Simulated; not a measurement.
A 6-atom cell of MgCdF₄ built on the fluorite structure (relaxed group R-3m), relaxed with r2SCAN. Space group R-3m (No. 166), trigonal; a = 3.696 Å, c = 17.565 Å in the conventional setting, 11.54 Å³ an atom. Cd has 8 F at 2.30–2.31 Å; F has 3 Mg at 2.22 Å and 1 Cd at 2.31 Å; F has 1 Mg at 2.06 Å and 3 Cd at 2.30 Å; Mg has 8 F at 2.06–2.22 Å.

```cif
data_structure
_symmetry_space_group_name_H-M 'R-3m:H'
_symmetry_Int_Tables_number 166
_cell_length_a 3.6957
_cell_length_b 3.6957
_cell_length_c 17.5652
_cell_angle_alpha 90.000
_cell_angle_beta 90.000
_cell_angle_gamma 120.000
_cell_volume 207.77
loop_
_atom_site_label
_atom_site_type_symbol
_atom_site_symmetry_multiplicity
_atom_site_Wyckoff_symbol
_atom_site_fract_x
_atom_site_fract_y
_atom_site_fract_z
_atom_site_occupancy
Cd1 Cd 3 a 0.00000 0.00000 0.00000 1
F1 F 6 c 0.33333 0.66667 0.79806 1
F2 F 6 c 0.66667 0.33333 0.71588 1
Mg1 Mg 3 b 0.66667 0.33333 0.83333 1
```

3 runs of the program on this cell differ in the functional (and in the settings that go with it). Levels are in eV from each run's valence top; v1 is the last filled band, c1 the first empty one.

Run A, mean stress +5.3 GPa (compression positive):

| point | v4 | v3 | v2 | v1 | c1 | c2 |
| --- | --- | --- | --- | --- | --- | --- |
| Γ | -0.86 | -0.86 | -0.73 | -0.73 | 3.94 | 9.75 |
| T | -1.17 | -1.17 | -0.57 | -0.57 | 5.10 | 7.37 |
| H₂ | -1.08 | -0.47 | -0.33 | -0.10 | 7.82 | 10.30 |
| L | -0.91 | -0.69 | -0.53 | 0.00 | 7.52 | 9.15 |
| S₀ | -1.02 | -0.50 | -0.25 | -0.13 | 7.84 | 10.39 |
| F | -1.12 | -0.31 | -0.25 | -0.16 | 7.50 | 9.28 |

Run B, mean stress +1.3 GPa (compression positive):

| point | v4 | v3 | v2 | v1 | c1 | c2 |
| --- | --- | --- | --- | --- | --- | --- |
| Γ | -0.96 | -0.96 | -0.77 | -0.77 | 6.05 | 11.90 |
| T | -1.28 | -1.16 | -0.62 | -0.62 | 7.21 | 9.50 |
| H₂ | -1.16 | -0.49 | -0.35 | -0.10 | 10.24 | 12.47 |
| L | -0.93 | -0.76 | -0.56 | 0.00 | 9.90 | 11.31 |
| S₀ | -1.10 | -0.52 | -0.27 | -0.13 | 10.26 | 12.56 |
| F | -1.23 | -0.33 | -0.26 | -0.16 | 9.88 | 11.43 |

Run C, mean stress +1.1 GPa (compression positive):

| point | v4 | v3 | v2 | v1 | c1 | c2 |
| --- | --- | --- | --- | --- | --- | --- |
| Γ | -0.96 | -0.96 | -0.77 | -0.77 | 6.81 | 12.68 |
| T | -1.28 | -1.16 | -0.62 | -0.62 | 7.99 | 10.27 |
| H₂ | -1.16 | -0.49 | -0.35 | -0.10 | 11.04 | 13.25 |
| L | -0.93 | -0.76 | -0.57 | 0.00 | 10.69 | 12.09 |
| S₀ | -1.10 | -0.52 | -0.27 | -0.13 | 11.05 | 13.34 |
| F | -1.23 | -0.33 | -0.26 | -0.16 | 10.67 | 12.20 |

Task: Match the runs to PBE, HSE06, PBE0.

Result: A is PBE, B is HSE06, C is PBE0. In order of the gap: PBE 3.94, HSE06 6.05, PBE0 6.81 eV.

Values at 0 K without nuclear motion; spin polarisation is off, and the phase may be a hypothetical one.

Spin-orbit coupling is left out.

The program warns that its thresholds are loose for a hybrid's stress.

Wall times with 6 atoms in the input: PBE band structure, 4.1 s; PBE relaxation, 26 s; r2SCAN relaxation, 32 s; PBE0 single point, 1.9 min; HSE06 single point, 2.1 min. They ran on 4 threads of Arm Neoverse V1. Launch command: `dft run input.yaml --threads 4 --pin off --max-ram 6451MiB --backend cpu --events-out ev --progress --plain --runs-dir out`. The times give a sense of scale, and aren't a controlled comparison. The hosts were shared with other jobs. The program was a development build.
